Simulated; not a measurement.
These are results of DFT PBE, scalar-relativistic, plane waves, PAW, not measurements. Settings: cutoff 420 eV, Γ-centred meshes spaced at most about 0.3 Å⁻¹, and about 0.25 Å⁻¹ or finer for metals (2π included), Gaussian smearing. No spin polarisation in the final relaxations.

These are static total energies at zero pressure.

Two forms of In3Rh were relaxed alike.

A.

Space group P6/mmm (No. 191). a = 5.764 Å, b = 5.764 Å, c = 3.233 Å, α = 90.00°, β = 90.00°, γ = 120.00°
```csv
atom,site,symmetry,x,y,z
In,3g,mmm,0.5000,0.0000,0.5000
Rh,1b,6/mmm,0.0000,0.0000,0.5000
```

B.

Space group P6/mmm (No. 191). a = 4.899 Å, b = 4.899 Å, c = 5.200 Å, α = 90.00°, β = 90.00°, γ = 120.00°
```json
{"atom": "In", "site": "1b", "symmetry": "6/mmm", "x": "0.0000", "y": "0.0000", "z": "0.5000"}
{"atom": "In", "site": "2c", "symmetry": "-6m2", "x": "0.3333", "y": "0.6667", "z": "0.0000"}
{"atom": "Rh", "site": "1a", "symmetry": "6/mmm", "x": "0.0000", "y": "0.0000", "z": "0.0000"}
```

Question: Which is lower in energy, and by how much?

Answer: B is lower, by 0.31 eV/atom. A has space group P6/mmm (No. 191), 23.3 Å³/atom and no gap on its mesh; B has the Li3N type, space group P6/mmm (No. 191), 27.0 Å³/atom and no gap. Counting all near atoms (those within 1.25 times the shortest distance at each site; a plus sign parts nearer from farther groups; a slash parts the counts of unlike sites), A has In 6+2, Rh 6+2 and B has In 2/6, Rh 8. The lower one is the more open, so pressure narrows the difference. Both come from invented guesses. A third cell relaxed alike, in Pm-3m, lies 58 meV/atom below the lower of the two.

Cells relaxed within their symmetry can be saddle points.

Time and hardware: 3 of the runs behind this (PBE cell relaxation; inputs of 4 atoms) took 67 s to 2.4 min of wall time each, on one thread of Arm Neoverse V1. Launch command: `dft run input.yaml --threads 1 --pin off --max-ram 2560MiB --backend cpu --events-out ev --progress --plain --runs-dir out`. The hosts were shared with other jobs. The program was a development build.
